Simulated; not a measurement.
Input and command of a calculation (plane waves; scalar-relativistic PAW potentials unless the input names others):

```yaml
crystal:
  lattice:
    - [2.7941166912, 1.6131840238, 2.9141227933]
    - [-2.7941166912, 1.6131840238, 2.9141227933]
    - [0.0, -3.2263680476, 2.9141227933]
  atoms:
    - { symbol: Al, position: [0.5, 0.1110583492, 0.8889416508] }
    - { symbol: Al, position: [0.8889416508, 0.5, 0.1110583492] }
    - { symbol: Al, position: [0.1110583492, 0.8889416508, 0.5] }
    - { symbol: Cu, position: [0.3599167208, 0.3599167208, 0.3599167208] }
    - { symbol: Cu, position: [0.6400832792, 0.6400832792, 0.6400832792] }
basis:
  ecutwfc: 500
kpoints:
  mp_grid: { grid: [1, 1, 1] }
hamiltonian:
  xc: r2scan
scf:
  occupations: { method: gaussian, width: 0.1 }
  max_iter: 80
output:
  forces: true
  eigenvalues: true
  stress: true
```

```bash
dft run input.yaml --threads 1 --pin off --max-ram 2560MiB --backend cpu --events-out ev --progress --plain --runs-dir out
```

Abridged log:
```
Pseudopotentials: kind: paw
Pseudopotential: Al, paw, valence charge 3, recommended cutoff 500 eV (meta_gga)
Pseudopotential: Cu, paw, valence charge 19, recommended cutoff 500 eV (meta_gga)
Functional definition: r2SCAN
Crystal: 5 atoms, lattice volume = 78.811 Å³
Basis set: ecut = 500 eV, 1967 PW (Γ), exchange–correlation on 128×128×128 points (64 copies of the dense FFT grid, shifted against one another)
Bands: 29, of which v1, the nominal top of the filled ones, is band 24 counted from 1 (23 counted from 0)
Symmetry: 6 space group operations
Space group: R32 (ITA 155), of the structure as read, at distance tolerance 4.3e-5 Å
k-points: 1
Initial density: superposition of atomic densities (neutral atoms: chi_scale 0, normalization atom), corrected by the library's trained network
Initial wavefunctions: pseudopotential atomic-orbital guess
Functional: x = r2scan, c = r2scan; τ floored in thin density (d = 2e-4 eV/Å³)
SCF iter   1: F=—  HF=-14874.946288 eV  |F-HF|=—  |Δ(HF+E_count)|=         —  Δρ=2.21e-2  dr2=4.12e-1  dr2_τ=2.10e-2  ethr=1.77e-3  ⟨swp⟩=5.0  Hψ=121  notcnv=0
SCF iter   2: F=—  HF=-14875.225374 eV  |F-HF|=—  |Δ(HF+E_count)|=   2.79e-1  Δρ=1.93e-2  dr2=2.07e-1  dr2_τ=1.50e-3  ethr=8.77e-4  ⟨swp⟩=2.0  Hψ=57  notcnv=0
SCF iter   3: F=—  HF=-14875.262717 eV  |F-HF|=—  |Δ(HF+E_count)|=   3.73e-2  Δρ=1.54e-2  dr2=1.90e-1  dr2_τ=8.87e-4  ethr=4.41e-4  ⟨swp⟩=2.0  Hψ=49  notcnv=0
SCF iter   4: F=—  HF=-14875.271288 eV  |F-HF|=—  |Δ(HF+E_count)|=   8.57e-3  Δρ=4.57e-3  dr2=2.09e-2  dr2_τ=1.03e-4  ethr=4.04e-4  ⟨swp⟩=2.0  Hψ=48  notcnv=0
SCF iter   5: F=—  HF=-14875.278470 eV  |F-HF|=—  |Δ(HF+E_count)|=   7.18e-3  Δρ=1.28e-3  dr2=9.98e-4  dr2_τ=2.41e-5  ethr=4.45e-5  ⟨swp⟩=2.0  Hψ=46  notcnv=0
SCF iter   6: F=—  HF=-14875.278575 eV  |F-HF|=—  |Δ(HF+E_count)|=   1.05e-4  Δρ=3.43e-4  dr2=6.59e-5  dr2_τ=7.37e-7  ethr=2.12e-6  ⟨swp⟩=2.0  Hψ=42  notcnv=0
SCF iter   7: F=—  HF=-14875.278627 eV  |F-HF|=—  |Δ(HF+E_count)|=   5.13e-5  Δρ=1.67e-4  dr2=1.93e-5  dr2_τ=1.11e-7  ethr=1.40e-7  ⟨swp⟩=3.0  Hψ=49  notcnv=0
SCF iter   8: F=—  HF=-14875.278625 eV  |F-HF|=—  |Δ(HF+E_count)|=   1.72e-6  Δρ=3.17e-5  dr2=4.17e-7  dr2_τ=3.51e-9  ethr=4.11e-8  ⟨swp⟩=2.0  Hψ=43  notcnv=0
SCF iter   9: F=-14875.278625 eV  HF=-14875.278625 eV  |F-HF|=3.85e-8  |Δ(HF+E_count)|=   2.35e-7  Δρ=1.35e-5  dr2=8.52e-8  dr2_τ=7.20e-10  ethr=2.13e-10  ⟨swp⟩=5.0  Hψ=127  notcnv=0
SCF 1 converged in 9 iterations: F = -14875.278625 eV  dr2 = 8.52e-8
SCF converged after 9 iterations
Free energy (F): -14875.278625 eV
Harris-Foulkes:  -14875.278625 eV  (|F-HF|=3.85e-8)
Internal energy: -14875.188744 eV  (E = F + TS)
E sigma→0 (E₀):  -14875.233685 eV
Entropy (-TS):   -0.089881 eV (-17.976 meV/atom)
Fermi energy:    9.536163 eV
--- Forces (eV/Å), atoms counted from 1 ---
  atom   1  Al    -0.34509937     0.59772963     0.00000000
  atom   2  Al    -0.34509937    -0.59772963     0.00000000
  atom   3  Al     0.69019873     0.00000000     0.00000000
  atom   4  Cu     0.00000000     0.00000000    -1.36146594
  atom   5  Cu     0.00000000     0.00000000     1.36146594
--- Stress (GPa, compression-positive) ---
       31.899563       0.000000       0.000000
        0.000000      31.899563       0.000000
        0.000000       0.000000     -10.730224
  P = ⅓ Tr σ = 17.6896 GPa (176.896 kbar)
```

Q: What should be changed?

A: The fault is one k-point for a small cell (kpoints.mp_grid.grid: [12, 12, 12] → [1, 1, 1], the first being the value of the sound run). Setting it back cures it. The run converged all the same, with an energy at zero smearing 1.7 eV/atom above the reference's, pressure 17.69 GPa, largest force 1.361 eV/Å, no gap on the mesh, so convergence alone doesn't show that an input is right. A reference run on usual settings, whose relaxation ended at this geometry, converged, and the end of its own relaxation has pressure 0.00 GPa, largest force 0.002 eV/Å, no gap on the mesh.

The run took 2 s on 1 thread of Arm Neoverse V2, on a shared host, peak memory 0.4 GiB.